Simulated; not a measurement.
## What DFT gives for LuAs

```
CELL_PARAMETERS angstrom
0.00000 2.69082 2.69082
2.69082 0.00000 2.69082
2.69082 2.69082 0.00000
ATOMIC_POSITIONS crystal
As 0.50000 0.50000 0.50000
Lu 0.00000 0.00000 0.00000
```

Level: PBE, no spin polarisation; 420 eV; 11×11×11 Γ-centred mesh; fermi-dirac occupations (width 0.1 eV); the program, fixed geometry.

- Charges: Bader charges in e: Lu +1.57, As -1.57. In the mean Lu gives up most and As takes most.
- Contacts: As–Lu at 2.69 Å: least valence density 0.34 e/Å³ and ELF 0.23 there. Both are smooth PAW fields, read partly inside the augmentation spheres.
- Stress: The pressure is 18.7 GPa (compression positive), so with the atoms held at these fractions the cell would first expand.
- Electronic structure: It is a metal, with about 0.22 states/eV a cell as the mean within 0.25 eV of the Fermi level, mostly As p (52 %) and Lu d (44 %).
- Formation energy: -1.25 eV an atom against the elements' usual phases (free molecules for gases, crystals otherwise, with no correction for O₂ or N₂), so it is bound against them; other compounds may still compete. Relaxing would lower it.

Origin: a known structure type with other elements, at an estimated volume, so it need not be a known compound. Caveats: atoms or cell far from equilibrium.

The run behind this (2 atoms in its input) took 11 s of wall time on one thread (processor not recorded). The program was a development build.
